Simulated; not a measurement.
Theory: DFT PBE, scalar-relativistic, plane waves, PAW. Settings: cutoff 420 eV, Γ-centred meshes spaced at most about 0.3 Å⁻¹, and about 0.25 Å⁻¹ or finer for metals (2π included), Gaussian smearing. Spin is collinear in cells that carry moments; the others ran without spin or lost their moments.

These are static total energies at zero pressure.

Question: Which of these relaxed structures of Sc₂GeTe₂ is the lowest in energy?
A.
(parallel moments up to 0.2 μB)
Space group I4/mmm (No. 139). a = 5.021 Å, b = 5.021 Å, c = 12.114 Å, α = 90.00°, β = 90.00°, γ = 90.00°
```tsv
atom	site	symmetry	x	y	z
Sc	4e	4mm	0.5000	0.5000	0.1336
Te	4d	-4m2	0.0000	0.5000	0.2500
Ge	2a	4/mmm	0.0000	0.0000	0.0000
```

B.
(no moments)
Space group P4/mmm (No. 123). a = 5.042 Å, b = 5.042 Å, c = 8.305 Å, α = 90.00°, β = 90.00°, γ = 90.00°
```json
{"atom": "Sc", "site": "2g", "symmetry": "4mm", "x": "0.0000", "y": "0.0000", "z": "0.1856"}
{"atom": "Ge", "site": "1b", "symmetry": "4/mmm", "x": "0.0000", "y": "0.0000", "z": "0.5000"}
{"atom": "Te", "site": "2f", "symmetry": "mmm.", "x": "0.0000", "y": "0.5000", "z": "0.0000"}
```

C.
(no moments)
Space group P-6m2 (No. 187). a = 4.144 Å, b = 4.144 Å, c = 12.967 Å, α = 90.00°, β = 90.00°, γ = 120.00°
```csv
atom,site,symmetry,x,y,z
Sc,2g,3m.,0.0000,0.0000,0.2084
Ge,1a,-6m2,0.0000,0.0000,0.0000
Te,2h,3m.,0.3333,0.6667,0.6785
```

Answer: C. The next of these, A, lies 0.32 eV/atom higher. Counting Ge or Te atoms around Sc (for each partner element, those within 1.25 times its shortest distance or 1.15 times the sum of covalent radii, where it is the nearest in units of that sum or under 1.3): C has Sc 4; A has Sc 4; B has Sc 5. All come from invented guesses.

Weakly bound directions are ill-defined at this level, which has no dispersion term (P-6m2), and this can change margins and order among such cells. Spin–orbit coupling, which can matter for Te, is left out. The magnetic state reached may not be the lowest. Cells relaxed within their symmetry can be saddle points. Some structure types and database cells were kept out of the candidates from the start, so a known form may be missing.
